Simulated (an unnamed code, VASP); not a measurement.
## Two plane-wave programs on Ni

```
CELL_PARAMETERS angstrom
2.53960 0.00000 0.00000
-1.26980 2.19936 0.00000
0.00000 0.00000 4.17460
ATOMIC_POSITIONS crystal
Ni 0.33333 0.66667 0.25000
Ni 0.66667 0.33333 0.75000
```

Alike in both runs: task single point; functional RPBE; k mesh 16 × 16 × 9; occupations fermi-dirac, width 0.1 eV; no spin polarisation.

```csv
,VASP,unnamed code
version,VASP 6.6.1,unnamed code
potentials or method,"VASP PAW PBE potentials, release 64 (Ni)","plane waves (420 eV) with PAW, scalar-relativistic"
plane-wave cutoff (eV),520,420
valence electrons in the cell,20,36
```

The unnamed code gave:

| Item | Value |
| --- | --- |
| pressure (GPa) | -6.4 |
| largest component of the traceless stress (GPa) | 0.04 |

Task: What did VASP give for the same quantities?

Result: Pressure (GPa): -6.0; largest component of the traceless stress (GPa): 0.10.

The two sets of potentials don't hold the same shells in valence.

Caveats: the PAW data sets were made with another functional, which shifts forces and pressure a little (VASP); the run has no spin polarisation. Spin polarisation is off, so any magnetic state and its effect on volume and gap are missing.

Time and hardware:

|  | VASP | unnamed code |
| --- | --- | --- |
| wall time | not given | 1.5 s |
| run on | 1 core | 2 threads |
| processor | AMD EPYC 9R45 (Zen 5) | Arm Neoverse V2 |
| launch command | `mpirun -np 1 vasp_std > vasp.out` | not recorded |

Each run was timed once on a host shared with other jobs, which can slow it. A time includes anything else that the run computed. The unnamed code was a development build.
